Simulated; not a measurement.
All numbers below come from an electronic-structure code, DFT PBE, scalar-relativistic, plane waves, PAW. All cells share a 420 eV cutoff and Γ-centred k meshes spaced at most about 0.3 Å⁻¹ (about 0.25 or finer for metals, 2π included). Spin is collinear in cells that carry moments; the others ran without spin or lost their moments.

Each guess is relaxed in cell and atoms at zero pressure, on a coarse mesh first where it starts far from rest and then on a converged one. The steps can't lower the symmetry of the start, but it can rise. Energies are static (0 K, no zero-point motion).

Two unrelaxed guesses for C2N:

Guess 1.

```
CELL_PARAMETERS angstrom
3.23989 0.00000 0.00000
0.00000 3.23989 0.00000
0.00000 0.00000 6.49524
ATOMIC_POSITIONS crystal
C 0.00000 0.00000 0.00000
C 0.50000 0.50000 0.00000
C 0.00000 0.50000 0.37198
C 0.50000 0.00000 0.62802
N 0.00000 0.50000 0.72844
N 0.50000 0.00000 0.27156
```

Guess 2.

```
CELL_PARAMETERS angstrom
2.86397 0.00000 0.00000
-1.43199 2.48027 0.00000
0.00000 0.00000 4.63804
ATOMIC_POSITIONS crystal
C 0.33333 0.66667 0.25000
C 0.66667 0.33333 0.75000
N 0.00000 0.00000 0.00000
```

Question: Where do they end, and which end is lower?

Answer: Guess 2 ends lower, by 0.85 eV/atom. Guess 1: P4/nmm at 11.4 Å³/atom → P4/nmm at 8.2 Å³/atom; Guess 2: P-3m1 at 11.0 Å³/atom → P6/mmm at 12.2 Å³/atom. Counting N atoms around C (those within 1.25 times the shortest such distance or 1.15 times the sum of covalent radii, 1.27 where that leaves under three; a plus sign parts nearer from farther groups; the shortest distance is added where it exceeds 1.18 times the sum of covalent radii; a slash parts the counts of unlike sites), the end of guess 1 has C 1+4/4+8 from 3.6 Å and the end of guess 2 has C 6+6 from 3.9 Å. The end of guess 1 and the end of guess 2 both hold C–C nets. End of guess 1. Conventional cell: a = 2.425 Å, c = 8.342 Å. C on a site of symmetry -4m2 has 4 C at 1.71 Å; C on a site of symmetry 4mm has 1 N at 1.49 Å and 4 N at 1.71 Å; around N lie 1 C at 1.49 Å and 4 C at 1.71 Å. End of guess 2. Conventional cell: a = 2.416 Å, c = 7.264 Å. Around C lie 3 C at 1.39 Å; around N lie 6 N at 2.42 Å (long against covalent radii, as for large ions).

Ends held by symmetry can be saddle points. Neither end is the lowest form computed: that has space group P-1 (No. 2) and lies 1.03 eV/atom below the better end. Even the lowest of the cells shown lies +1.70 eV/atom against the elements. Weakly bound directions are ill-defined at this level, which has no dispersion term (P6/mmm, P4/nmm), and this can change margins and order among such cells. Another magnetic order may lie lower. Some candidate types were left out of the draw beforehand, so a known form may be missing.
